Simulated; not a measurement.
Level of theory: DFT PBE, scalar-relativistic, plane waves, PAW. Settings: cutoff 420 eV, Γ-centred meshes spaced at most about 0.3 Å⁻¹, and about 0.25 Å⁻¹ or finer for metals (2π included), Gaussian smearing. No spin polarisation.

Temperature and zero-point effects are left out.

Two relaxed structures of Li₆ZrN:

A. Space group I4/mmm (No. 139), tetragonal, a = 7.576 Å, c = 4.458 Å. Li on a site of symmetry m2m has 1 N at 1.95 Å, 4 Li at 2.66–2.76 Å, 2 Zr at 2.96 Å and 4 Li at 2.99 Å; Li on a site of symmetry -4m2 is surrounded by 2 Li at 2.23 Å; Zr is surrounded by 2 N at 2.23 Å, 8 Li at 2.96 Å and 4 Li at 3.40 Å; N is surrounded by 4 Li at 1.95 Å and 2 Zr at 2.23 Å.

B. Space group I4/mmm (No. 139), tetragonal, a = 3.159 Å, c = 27.982 Å. Around Li on its first site lie 1 N at 2.07 Å, 4 Li at 2.90 Å, 4 Zr at 3.05 Å and 4 Li at 3.16 Å; around Li on its second site lie 12 Li at 3.03–3.16 Å; Li on its third site is surrounded by 12 Li at 2.90–3.16 Å; around Zr lie 4 N at 2.23 Å, 8 Li at 3.05 Å and 4 Zr at 3.16 Å; around N lie 2 Li at 2.07 Å and 4 Zr at 2.23 Å.

**Question.** Which is lower in energy, and by how much?

**Answer.** B is lower, by 258 meV/atom. A has space group I4/mmm (No. 139), 16.0 Å³/atom and no gap on its mesh; B has space group I4/mmm (No. 139), 17.5 Å³/atom and no gap. Counting Li or Zr atoms around N (for each partner element, those within 1.25 times its shortest distance or 1.15 times the sum of covalent radii, where it is the nearest in units of that sum or under 1.3; a plus sign parts groups by distance over the sum of covalent radii), A has N 6 and B has N 4+2. The lower one is the more open, so pressure narrows the difference. Both come from invented guesses. The lowest form computed isn't among them: it has space group P4/nmm (No. 129), 18.0 Å³/atom and lies 54 meV/atom below the best shown.

Cells relaxed within their symmetry can be saddle points. Some structure types and database cells were kept out of the candidates from the start, so a known form may be missing.
